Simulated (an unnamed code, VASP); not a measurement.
# One calculation of SrTe, two programs

```
CELL_PARAMETERS angstrom
0.00000 3.78815 3.78815
3.78815 0.00000 3.78815
3.78815 3.78815 0.00000
ATOMIC_POSITIONS crystal
Sr 0.00000 0.00000 0.00000
Te 0.25000 0.25000 0.25000
```

Change from the starting cell: hydrostatic strain +1.7%.

Alike in both runs: task single point; functional PBE; k mesh 6 × 6 × 6; occupations fermi-dirac, width 0.02 eV; no spin polarisation.

```csv
,VASP,unnamed code
version,VASP 6.6.1,unnamed code
potentials or method,"VASP PAW PBE potentials, release 64 (Sr_sv, Te)","plane waves, PAW"
plane-wave cutoff (eV),520,420
valence electrons in the cell,16,26
```

```csv
,VASP,unnamed code,unnamed code less VASP
gap on the k mesh at the Fermi level (eV),2.66,2.65,-0.002
pressure (GPa),-0.8,-0.8,-0.05
```

The two sets of potentials don't hold the same shells in valence.

Caveats: spin-orbit coupling is left out, which moves the levels of the heavy elements. A k mesh can miss the band edges.
